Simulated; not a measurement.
# ThS (Fm-3m, relaxed from a CuPt start): equation of state and elastic constants

An exercise on one series of results from a longer session: the logs are not shown, and one member is left open.

Program: an electronic-structure code. Level of theory: DFT PBEsol, scalar-relativistic, plane waves, PAW. These are calculated values, not measurements.

**Starting point**

Symmetry: Fm-3m, No. 225, cubic system. Conventional cell: a = 5.652 Å, b = 5.652 Å, c = 5.652 Å, α = 90.00°, β = 90.00°, γ = 90.00°. Th (site symmetry m-3m) has 6 S at 2.83 Å as nearest neighbours. S (site symmetry m-3m) has 6 Th at 2.83 Å as nearest neighbours.

As a file:

```cif
data_structure
_symmetry_space_group_name_H-M 'Fm-3m'
_symmetry_Int_Tables_number 225
_cell_length_a 5.6525
_cell_length_b 5.6525
_cell_length_c 5.6525
_cell_angle_alpha 90.000
_cell_angle_beta 90.000
_cell_angle_gamma 90.000
_cell_volume 180.60
loop_
_atom_site_label
_atom_site_type_symbol
_atom_site_symmetry_multiplicity
_atom_site_Wyckoff_symbol
_atom_site_fract_x
_atom_site_fract_y
_atom_site_fract_z
_atom_site_occupancy
Th1 Th 4 b 0.00000 0.50000 0.00000 1
S1 S 4 a 0.00000 0.00000 0.00000 1
```

This cell comes from an earlier session at PBEsol: 22.575 Å³/atom at 0.00 GPa, on a 10×10×10 mesh.

Volume factors to run: 0.980, 1.020, 0.960, 1.040.

Set-up of the first run:

input.yaml

```yaml
crystal:
  lattice:
    - [1.9856654125, 1.1464244604, 3.2395391058]
    - [-1.9856654125, 1.1464244604, 3.2395391058]
    - [0.0, -2.2928489208, 3.2395391058]
  atoms:
    - { symbol: Th, position: [0.5, 0.5, 0.5] }
    - { symbol: S, position: [0.0, 0.0, 0.0] }
basis:
  ecutwfc: 420
  ecutrho_ratio: 4
kpoints:
  mp_grid: { grid: [10, 10, 10] }
hamiltonian:
  xc: pbesol
scf:
  occupations: { method: gaussian, width: 0.05 }
output:
  forces: true
  stress: true
  eigenvalues: true
relax:
  f_tol: 0.01
  max_steps: 40
  cell: { stress_tol: 0.1, fix: [volume] }
```

Among the steps run: At 0.980 of the relaxed volume; Scaling the volume by 1.020; Volume × 0.960; At 1.040 of the relaxed volume.

One of the session's tables, all rows but one given; the rest of the session is left out.

It belongs to the step «Energy and pressure against volume». 

| volume (Å³/atom) | energy (meV/atom) | pressure (GPa) |
| --- | --- | --- |
| 21.672 | 15.93 | 5.87 |
| 22.124 | ? | ? |
| 22.575 | 0.00 | 0.00 |
| 23.027 | 3.57 | -2.48 |
| 23.478 | 13.78 | -4.71 |

Q: Estimate the row for volume (Å³/atom) = 22.124 from the others.

Worked estimate for «energy (meV/atom)». A straight line through the neighbours (21.672, 15.93) and (22.575, 0.00) gives 15.93 + (0.00 − 15.93) × (22.124 − 21.672) / (22.575 − 21.672) = 7.96; a parabola fitted to 3 rows on both sides gives 4.11.

The run gave: energy (meV/atom): 3.84; pressure (GPa): 2.77. In «energy (meV/atom)» the line misses by +4.12 and the parabola by +0.27.

Wall times with 2 atoms in the input, where recorded: PBEsol fixed-volume relaxation (4 runs), 7.9 to 10 s each; PBEsol single point, 14 s; PBEsol elastic-constant run, 57 s. They ran on 4 threads (processor not recorded). Each time covers all that its run computed. The program was a development build.
